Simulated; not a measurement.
All numbers below come from DFT PBE, scalar-relativistic, plane waves, PAW. Cutoff 420 eV, Γ-centred meshes of about 0.25 Å⁻¹ or finer for metals and 0.3 Å⁻¹ for insulators (2π included), Gaussian smearing. No spin polarisation.

All energies are static (0 K, no zero-point motion).

Two relaxed structures of Li₄BrF₃:

1. Space group Pmn2_1 (No. 31), orthorhombic, a = 6.788 Å, b = 5.871 Å, c = 5.349 Å. Li on a site of symmetry 1 has 3 F at 1.87–1.89 Å and 1 Br at 2.49 Å; Li on a site of symmetry m is surrounded by 3 F at 1.90–1.95 Å and 1 Br at 2.51 Å; around Li on a second site of symmetry m lie 3 F at 2.07–2.09 Å and 2 Br at 2.60–2.75 Å; around Br lie 4 Li at 2.49–2.60 Å and 1 Li at 2.75 Å; around F on a site of symmetry 1 lie 3 Li at 1.88–1.95 Å and 1 Li at 2.09 Å; 1 more site not described.

2. Space group Pmm2 (No. 25), orthorhombic, a = 3.501 Å, b = 7.277 Å, c = 4.044 Å. Li on a site of symmetry m has 3 F at 1.87–1.92 Å and 1 Br at 2.52 Å; around Li on a site of symmetry mm2 lie 4 F at 1.94–1.95 Å; Li on a second site of symmetry mm2 has 2 F at 2.11 Å and 4 Br at 2.60–2.75 Å; around Br lie 6 Li at 2.52–2.75 Å; F on a site of symmetry m is surrounded by 3 Li at 1.92–1.94 Å and 1 Li at 2.11 Å; 1 more site not described.

Question: Which is lower in energy, and by how much?

Answer: Cell 1 is lower, by 23 meV/atom. Cell 1 has space group Pmn2_1 (No. 31), 13.3 Å³/atom and a gap of 5.78 eV on its mesh; cell 2 has space group Pmm2 (No. 25), 12.9 Å³/atom and a gap of 4.83 eV. Counting Br or F atoms around Li (for each partner element, those within 1.25 times its shortest distance or 1.15 times the sum of covalent radii, where it is the nearest in units of that sum or under 1.3; a slash parts the counts of unlike sites), cell 1 has Li 4/5 and cell 2 has Li 4/6. The lower one is the more open, so pressure narrows the difference. Both come from trial cells of a structure search.

Kohn–Sham gaps at this level usually fall short of measured ones. With atoms moved at random, cell 1 and cell 2 came back.

Wall time of the runs, where recorded: PBE cell relaxation (2 runs, 8 to 16 atoms), 51 to 70 s each on one thread; PBE phonon run, 3.2 min on 3 threads. They ran on Intel Xeon 6975P-C (Granite Rapids). Launch command of the longest: `dft run input.yaml --threads 3 --pin off --max-ram 7680MiB --backend cpu --events-out ev --progress --plain --runs-dir out`. The times give a sense of scale, and aren't a controlled comparison. The hosts were shared, and the program was a development build.
